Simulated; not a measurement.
An input and the part of its output that reports the observables at the nuclei.

The cell is a structure deposited in the COD, ions relaxed with PBE at fixed cell.

```yaml
crystal:
  lattice:
    - [4.735, 0.0, 0.0]
    - [0.0, 6.025, 0.0]
    - [0.0, 0.0, 5.21]
  atoms:
    - { symbol: Mo, position: [0.2460784988, 0.1227111001, 0.0793889679] }
    - { symbol: Mo, position: [0.2539215012, 0.3772888999, 0.5793889679] }
    - { symbol: Mo, position: [0.7460784988, 0.3772888999, 0.9206110321] }
    - { symbol: Mo, position: [0.7539215012, 0.1227111001, 0.4206110321] }
    - { symbol: Mo, position: [0.7539215012, 0.8772888999, 0.9206110321] }
    - { symbol: Mo, position: [0.7460784988, 0.6227111001, 0.4206110321] }
    - { symbol: Mo, position: [0.2539215012, 0.6227111001, 0.0793889679] }
    - { symbol: Mo, position: [0.2460784988, 0.8772888999, 0.5793889679] }
    - { symbol: C, position: [0.0, 0.377272277, 0.25] }
    - { symbol: C, position: [0.5, 0.122727723, 0.75] }
    - { symbol: C, position: [0.0, 0.622727723, 0.75] }
    - { symbol: C, position: [0.5, 0.877272277, 0.25] }
kpoints:
  mp_grid: { grid: [7, 6, 7] }
scf:
  occupations: { method: fermi_dirac, width: 0.05 }
hamiltonian:
  xc: r2scan
  pseudopotentials: { kind: paw, frozen_core: stored }
output:
  forces: true
  stress: true
  populations: true
  efg: { quadrupole_moments_barn: { Mo: -0.022 } }
```

```sh
dft run input.yaml --threads 1 --pin off --max-ram 3072MiB --backend cpu --events-out ev --progress --plain --runs-dir out
```

Of the output, the block on the nuclei alone is shown; the set-up, the SCF iterations, energies, forces and stress are cut. One atom of each set with nearly equal values is shown.

```
--- PAW observables at the nuclei: V_zz in 10²¹ V/m², potentials from the cell's mean, atoms counted from 1 ---
  atom   1  Mo V_zz =    -6.618591   η = 0.6033   by run symmetry: allowed   C_q = +3.5208 MHz
            electrostatic potential = -6360.535537 V   contact ρ = none
  atom   9  C  V_zz =    -0.230513   η = 0.7414   by run symmetry: allowed
            electrostatic potential = -427.385859 V   contact ρ = none
```

Hardware: 1 thread of Intel Xeon 6975P-C (Granite Rapids) (x86_64; 16 cores open to the job, memory cap 3.0 GiB, no GPU), a shared host with a load of 0.1 a core. Wall time 44 s, CPU time 44 s, peak memory 1.1 GiB.

With no gap above 0.1 eV, as in a metal, the gradients can converge slowly in k. Without spin–orbit coupling (the program notes it for Mo) the gradients can shift by some per cent, and by up to a factor of two, as the program warns.
